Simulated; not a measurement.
Computed with DFT PBE, scalar-relativistic, plane waves, PAW. Settings: cutoff 420 eV, Γ-centred meshes spaced at most about 0.3 Å⁻¹, and about 0.25 Å⁻¹ or finer for metals (2π included), Gaussian smearing. No spin polarisation.

Temperature and zero-point effects are left out.

Compare these two cells of Zn3CuS4, each relaxed at this level.

A.

```cif
data_structure
_symmetry_space_group_name_H-M 'Pm-3m'
_symmetry_Int_Tables_number 221
_cell_length_a 5.0527
_cell_length_b 5.0527
_cell_length_c 5.0527
_cell_angle_alpha 90.000
_cell_angle_beta 90.000
_cell_angle_gamma 90.000
_cell_volume 128.99
loop_
_atom_site_label
_atom_site_type_symbol
_atom_site_symmetry_multiplicity
_atom_site_Wyckoff_symbol
_atom_site_fract_x
_atom_site_fract_y
_atom_site_fract_z
_atom_site_occupancy
Zn1 Zn 3 c 0.00000 0.50000 0.50000 1
Cu1 Cu 1 a 0.00000 0.00000 0.00000 1
S1 S 3 d 0.50000 0.00000 0.00000 1
S2 S 1 b 0.50000 0.50000 0.50000 1
```

B.

```cif
data_structure
_symmetry_space_group_name_H-M 'P-43m'
_symmetry_Int_Tables_number 215
_cell_length_a 5.3879
_cell_length_b 5.3879
_cell_length_c 5.3879
_cell_angle_alpha 90.000
_cell_angle_beta 90.000
_cell_angle_gamma 90.000
_cell_volume 156.41
loop_
_atom_site_label
_atom_site_type_symbol
_atom_site_symmetry_multiplicity
_atom_site_Wyckoff_symbol
_atom_site_fract_x
_atom_site_fract_y
_atom_site_fract_z
_atom_site_occupancy
Zn1 Zn 3 c 0.50000 0.50000 0.00000 1
Cu1 Cu 1 a 0.00000 0.00000 0.00000 1
S1 S 4 e 0.75400 0.75400 0.24600 1
```

Question: Which is lower in energy, and by how much?

Answer: B is lower, by 229 meV/atom. A has Zn and Cu ordered on rock salt sites, space group Pm-3m (No. 221), 16.1 Å³/atom and no gap on its mesh; B has Zn and Cu ordered on zinc blende sites, space group P-43m (No. 215), 19.6 Å³/atom and no gap. Counting S atoms around Cu and Zn (those within 1.25 times the shortest such distance or 1.15 times the sum of covalent radii, 1.27 where that leaves under three), A has Zn 6, Cu 6 and B has Zn 4, Cu 4. The lower one is the more open, so pressure narrows the difference. In A, Zn is surrounded by 6 S at 2.53 Å; Cu has 6 S at 2.53 Å; S on a site of symmetry 4/mmm is surrounded by 2 Cu at 2.53 Å and 4 Zn at 2.53 Å; 1 more site not described. In B, around Zn lie 4 S at 2.35 Å; Cu has 4 S at 2.30 Å; S has 1 Cu at 2.30 Å and 3 Zn at 2.35 Å. Both come from invented guesses.

In Pm-3m, P-43m an odd number of electrons in the primitive cell allows no gap without spin; a larger cell or a magnetic state could open one. A magnetic state wasn't ruled out in cells without spin, among them Pm-3m, P-43m. No Hubbard U is applied to the 3d shell of Cu. Cells relaxed within their symmetry can be saddle points.
